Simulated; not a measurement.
An input and the part of its output that reports the observables at the nuclei.

The cell is a COD entry, relaxed with PBE at fixed cell and then changed (z compressed by 3 %, ions relaxed).

```yaml
crystal:
  lattice:
    - [-3.2585, 3.2585, 5.758405]
    - [3.2585, -3.2585, 5.758405]
    - [3.2585, 3.2585, -5.758405]
  atoms:
    - { symbol: Ta, position: [0.814977938, 0.314977938, 0.8292631892] }
    - { symbol: Ta, position: [0.314977938, 0.4857147488, 0.5] }
    - { symbol: Ta, position: [0.4857147488, 0.9857147488, 0.1707368108] }
    - { symbol: Ta, position: [0.9857147488, 0.814977938, 0.5] }
    - { symbol: Ta, position: [0.685022062, 0.5142852512, 0.5] }
    - { symbol: Ta, position: [0.185022062, 0.685022062, 0.1707368108] }
    - { symbol: Ta, position: [0.0142852512, 0.185022062, 0.5] }
    - { symbol: Ta, position: [0.5142852512, 0.0142852512, 0.8292631892] }
    - { symbol: Ta, position: [0.0, 0.0, 0.0] }
    - { symbol: Ta, position: [0.5, 0.5, 0.0] }
    - { symbol: Si, position: [0.25, 0.25, 0.0] }
    - { symbol: Si, position: [0.75, 0.75, 0.0] }
    - { symbol: Si, position: [0.8698842313, 0.3698842313, 0.2397684625] }
    - { symbol: Si, position: [0.3698842313, 0.1301157687, 0.5] }
    - { symbol: Si, position: [0.1301157687, 0.6301157687, 0.7602315375] }
    - { symbol: Si, position: [0.6301157687, 0.8698842313, 0.5] }
kpoints:
  mp_grid: { grid: [8, 8, 8] }
scf:
  occupations: { method: fermi_dirac, width: 0.05 }
hamiltonian:
  xc: pbe
  pseudopotentials: { kind: paw }
output:
  forces: true
  stress: true
  populations: true
  efg: { quadrupole_moments_barn: { Ta: 3.17 }, contact_densities: true }
relax:
  f_tol: 0.02
  max_steps: 60
```

```sh
dft run input.yaml --threads 4 --pin off --max-ram 8192MiB --backend cpu --events-out ev --progress --plain --runs-dir out
```

The run relaxes the ions first, and the block belongs to the relaxed positions.

Of the output, the block on the nuclei alone is shown; the set-up, the SCF iterations, energies, forces and stress are cut. One atom of each set with nearly equal values is shown.

```
--- PAW observables at the nuclei: V_zz in 10²¹ V/m², potentials from the cell's mean, atoms counted from 1 ---
  atom   1  Ta V_zz =   -11.545971   η = 0.7505   by run symmetry: allowed   C_q = -885.0017 MHz
            electrostatic potential = -14499.314454 V   contact ρ = 8154467.977694 e/Å³
  atom   9  Ta V_zz =    +8.104563   η = 0.0000   by run symmetry: allowed   C_q = +621.2169 MHz
            electrostatic potential = -14499.750675 V   contact ρ = 8154482.517266 e/Å³
  atom  11  Si V_zz =    +1.426920   η = 0.0000   by run symmetry: allowed
            electrostatic potential = -1374.021458 V   contact ρ = 12808.526281 e/Å³
  atom  13  Si V_zz =    +2.372965   η = 0.4642   by run symmetry: allowed
            electrostatic potential = -1374.639417 V   contact ρ = 12809.014052 e/Å³
```

The relaxation (3 steps) took 43 s of wall time (2.8 min of CPU time) and 1.7 GiB at its peak, on 4 threads of Intel Xeon Platinum 8488C (Sapphire Rapids) (x86_64; 16 cores open to the job, memory cap 8.0 GiB, no GPU), a shared host with a load of 0.3 a core.

The run finds no gap above 0.1 eV (a metal, or nearly one), so the gradients can move by 10 % or more with the k-mesh. Without spin–orbit coupling the gradients at and beside Ta can be off by some per cent, at some sites by more. With these PAW files V_zz is typically within 2 to 3 % of all-electron values, but misses above 10 % occur on Ta. At this changed cell the PBE pressure is 11 GPa.
